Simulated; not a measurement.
Input and command of a calculation (plane waves; scalar-relativistic PAW potentials unless the input names others):

```yaml
crystal:
  lattice:
    - [3.0668484125, 0.0, 0.0]
    - [-1.5334242063, 2.6559686348, 0.0]
    - [0.0, 0.0, 42.3398897016]
  atoms:
    - { symbol: Ta, position: [0.3333333333, 0.6666666667, 0.4668102255] }
    - { symbol: Ta, position: [0.6666666667, 0.3333333333, 0.408650927] }
    - { symbol: C, position: [0.0, 0.0, 0.4374173881] }
    - { symbol: Ta, position: [0.0, 0.0, 0.5913490724] }
    - { symbol: Ta, position: [0.3333333333, 0.6666666667, 0.5331897748] }
    - { symbol: C, position: [0.6666666667, 0.3333333333, 0.5625826123] }
  periodic: [true, true, false]
basis:
  ecutwfc: 420
kpoints:
  mp_grid: { grid: [18, 18, 1] }
hamiltonian:
  xc: pbe
  dispersion: d3bj
  pseudopotentials: { kind: nc }
scf:
  occupations: { method: gaussian, width: 0.1 }
  max_iter: 100
output:
  forces: true
  eigenvalues: true
  stress: true
magnetization:
  spin_polarized: true
  spin_orbit: true
```

```bash
dft run input.yaml --threads 2 --pin off --max-ram 5120MiB --backend cpu --events-out ev --progress --plain --runs-dir out
```

What will the program do with this input?

The program refuses it, because of spin-orbit coupling on scalar files and without noncollinear: true (magnetization: not typed → {"spin_polarized": true, "spin_orbit": true}; hamiltonian.pseudopotentials: not typed → {"kind": "nc"}). Without those keys it is accepted.

Abridged log:
```
Error: 2 input errors — fix all and re-run
  1. inconsistent input (magnetization.spin_orbit, magnetization.noncollinear): true requires noncollinear: true — spin–orbit coupling acts on 2-spinor wavefunctions; set both flags
  2. inconsistent input (magnetization.spin_orbit, hamiltonian.pseudopotentials.kind): true requires a fully-relativistic hamiltonian.pseudopotentials.kind (nc_fr or paw_fr), or kind: all_electron without datasets and paw, which then solves Dirac's equation on LAPW. paw_fr resolves this project's PAW files (source: dft) by j as it reads them
```